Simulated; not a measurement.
From formation energies to a reaction energy: Zn3CdS4

Level of theory: DFT PBE, scalar-relativistic, plane waves, PAW. Settings: cutoff 420 eV, Γ-centred meshes spaced at most about 0.3 Å⁻¹ (2π included), Gaussian smearing. No spin polarisation.

Energies over the elements count from the elements' standard structures at the same level, with no fitted energy shifts.

These are static total energies at zero pressure. The reference form of S is held partly by dispersion forces, which this level lacks.

A trial structure of Zn3CdS4 (reached from: Zn and Cd ordered on wurtzite sites; relaxed: space group P3m1 (No. 156), a = 3.920 Å, c = 12.961 Å) has a formation energy of -0.757 eV/atom. At its composition the lowest mixture among the elements and 10 reference phases computed alike (others may be missing) consists of these:

```tsv
phase	source	ΔE_f (eV/atom)
CdS (P6_3mc)	COD	-0.660
ZnS (F-43m)	COD	-0.822
```

**Question.** Write the balanced decomposition and find its energy per atom, per formula unit and per mole of formula units.

**Answer.** Balancing Zn, Cd and S gives Zn3CdS4 → CdS + 3 ZnS. The left side holds 8 atoms, and the products take 2/8 (CdS) and 6/8 (ZnS) of them. The mixture therefore lies at 2/8 × (-0.660) + 6/8 × (-0.822) = -0.782 eV/atom. The reaction energy is -0.782 − (-0.757) = -0.025 eV/atom. Times 8 atoms that is -0.200 eV per Zn3CdS4, and times 96.485 it is -19 kJ per mole of Zn3CdS4. Decomposition is downhill, so the trial structure is unstable against this mixture. A margin this small is within the errors of the functional.
